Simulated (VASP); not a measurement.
**From an unnamed-code input to VASP: ZnSnP$_{2}$ (II-IV-V2 ordering on zincblende lattice)**

Unnamed-code input

```yaml
crystal:
  lattice:
    - [2.000937209, 1.1552416362, 6.5296275062]
    - [-2.000937209, 1.1552416362, 6.5296275062]
    - [0.0, -2.3104832725, 6.5296275062]
  atoms:
    - { symbol: Zn, position: [1.0088446564, 0.0088446564, 0.0088446564] }
    - { symbol: Sn, position: [0.4921481414, 0.4921481414, 0.4921481414] }
    - { symbol: P, position: [0.3666584728, 0.3666584728, 0.3666584728] }
    - { symbol: P, position: [0.8823487294, 0.8823487294, 0.8823487294] }
kpoints:
  mp_grid: { grid: [8, 8, 8] }
  band_path:
    path:
      - [0.0, 0.0, 0.0]
      - [0.5, 0.0, 0.0]
      - [0.5, 0.1875345112, -0.1875345112]
      - [0.8124654888, 0.5, 0.1875345112]
      - [0.5, 0.5, 0.5]
      - [0.3437672556, 0.0, -0.3437672556]
      - [0.6562327444, 0.3437672556, 0.0]
      - [0.5, 0.5, 0.0]
      - [0.6562327444, 0.6562327444, 0.1875345112]
      - [0.05, 0.05, 0.05]
    npoints: 1
hamiltonian:
  xc: pbesol
scf:
  occupations: { method: fermi_dirac, width: 0.02 }
  n_extra_bands: 5
output:
  forces: true
  stress: true
  eigenvalues: true
```

Q: Which VASP files do the same job?

A: 

INCAR

```
ISIF = 2
GGA = PS
LASPH = .TRUE.
LCHARG = .FALSE.
NSW = 0
SIGMA = 0.02
NBANDS = 26
LREAL = .FALSE.
LWAVE = .FALSE.
NELM = 120
ISMEAR = -1
PREC = Accurate
ENCUT = 520
EDIFF = 1E-7
IBRION = -1
```

KPOINTS

```
KPOINTS created by Atomic Simulation Environment
0
Gamma
8 8 8
0 0 0
```

KPOINTS_OPT

```
special points
10
Reciprocal
0.0000000000 0.0000000000 0.0000000000 1
0.5000000000 0.0000000000 0.0000000000 1
0.5000000000 0.1875345112 -0.1875345112 1
0.8124654888 0.5000000000 0.1875345112 1
0.5000000000 0.5000000000 0.5000000000 1
0.3437672556 0.0000000000 -0.3437672556 1
0.6562327444 0.3437672556 0.0000000000 1
0.5000000000 0.5000000000 0.0000000000 1
0.6562327444 0.6562327444 0.1875345112 1
0.0500000000 0.0500000000 0.0500000000 1
```

POSCAR

```
Zn Sn P
 1.0000000000000000
     2.0009372089897166    1.1552416362252345    6.5296275062440090
    -2.0009372089897166    1.1552416362252345    6.5296275062440090
     0.0000000000000000   -2.3104832725000186    6.5296275062352427
 Zn  Sn  P
   1   1   2
Cartesian
  2.0009372089897166  1.1552416362247966  6.7028844412836843
  0.0000000000000000 -0.0000000000243855  9.6406321235401826
 -0.0000000000000000 -0.0000000000181677  7.1824297475127938
  0.0000000000000000 -0.0000000000437200 17.2842256016730467
```

VASP ran with the recommended PBE PAW datasets (36 valence electrons in the cell). Other inputs would serve too.

```json
{"": "gap between bands v and c", "unnamed code": "-0.01 eV (bands overlap: a metal)", "VASP": "-0.01 eV (bands overlap: a metal)"}
{"": "least direct gap", "unnamed code": "0.00 eV", "VASP": "0.00 eV"}
{"": "pressure", "unnamed code": "-0.9 GPa", "VASP": "-0.9 GPa"}
{"": "largest force", "unnamed code": "0.17 eV/Å", "VASP": "0.15 eV/Å"}
```

The two codes use different PAW datasets and cutoffs. VASP's cell holds 36 valence electrons and the unnamed code's 36. The unnamed code's stress includes a Pulay correction; VASP's doesn't.

The PBEsol single point behind this (4 atoms in its input) took 8.9 min on one MPI rank of Intel Xeon Platinum 8488C. Launch command: `mpirun -np 1 vasp_std`. The host was shared with other jobs.
